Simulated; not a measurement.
The calculation used DFT PBE, scalar-relativistic, plane waves, PAW. Settings: cutoff 420 eV, Γ-centred meshes spaced at most about 0.3 Å⁻¹, and about 0.25 Å⁻¹ or finer for metals (2π included), Gaussian smearing. No spin polarisation.

These are static total energies at zero pressure.

Two relaxed structures of NaCuH₃:

1.

```
Na Cu H
1.0
     3.33349    0.00000    0.00000
    -1.66675    2.88689    0.00000
     0.00000    0.00000   10.36878
Na Cu H
2 2 6
Direct
  0.00000 0.00000 0.50000
  0.00000 0.00000 0.00000
  0.66667 0.33333 0.75000
  0.33333 0.66667 0.25000
  0.33333 0.66667 0.39821
  0.66667 0.33333 0.89821
  0.66667 0.33333 0.60179
  0.33333 0.66667 0.10179
  0.00000 0.00000 0.25000
  0.00000 0.00000 0.75000
```

2.

```
Na Cu H
1.0
     5.07505    0.00000    0.00000
    -2.53752    4.39512    0.00000
     0.00000    0.00000    4.64339
Na Cu H
2 2 6
Cartesian
  0.0000 2.9301 3.4825
  2.5375 1.4650 1.1608
  0.0000 0.0000 0.0000
  0.0000 0.0000 2.3217
  2.5375 3.0923 3.4825
  1.1283 0.6514 3.4825
  3.9468 0.6514 3.4825
  0.0000 1.3028 1.1608
  1.4093 3.7437 1.1608
  -1.4093 3.7437 1.1608
```

Question: Which form is favoured at zero pressure, and by what margin per atom?

Answer: Cell 2 is lower, by 49 meV/atom. Cell 1 has space group P6_3/mmc (No. 194), 10.0 Å³/atom and no gap on its mesh; cell 2 has the hexagonal perovskite (2H) type, space group P6_3/mmc (No. 194), 10.4 Å³/atom and no gap. Counting H atoms around Cu and Na (those within 1.25 times the shortest such distance or 1.15 times the sum of covalent radii; a plus sign parts nearer from farther groups), cell 1 has Na 6+2, Cu 2 and cell 2 has Na 6+6, Cu 6. The lower one is the more open, so pressure narrows the difference. Even the lower one lies +0.04 eV/atom against the reference forms of the elements (uncorrected), a margin that errors in the energy of the gaseous reference can exceed. In cell 1, Na has 6 H at 2.19 Å, 2 H at 2.59 Å and 6 Cu at 3.23 Å; Cu is surrounded by 2 H at 1.54 Å, 3 H at 1.92 Å and 6 Na at 3.23 Å; H on a site of symmetry 3m is surrounded by 1 Cu at 1.54 Å and 3 Na at 2.19 Å; 1 more site not described. In cell 2, around Na lie 6 H at 2.54 Å, 6 H at 2.84 Å and 6 Cu at 3.15 Å; Cu is surrounded by 6 H at 1.74 Å, 2 Cu at 2.32 Å and 6 Na at 3.15 Å; around H lie 2 Cu at 1.74 Å, 2 H at 2.26 Å, 2 Na at 2.54 Å, 4 H at 2.66 Å, 2 H at 2.82 Å and 2 Na at 2.84 Å. Both come from invented guesses. The lowest form computed isn't among them: it has the cubic perovskite type, space group Pm-3m (No. 221), 8.6 Å³/atom and lies 66 meV/atom below the best shown.

With hydrogen, zero-point motion can shift such differences by 10 meV/atom or more. Cells relaxed within their symmetry can be saddle points. Some types were kept out of the candidates beforehand, so the set may lack a known form.
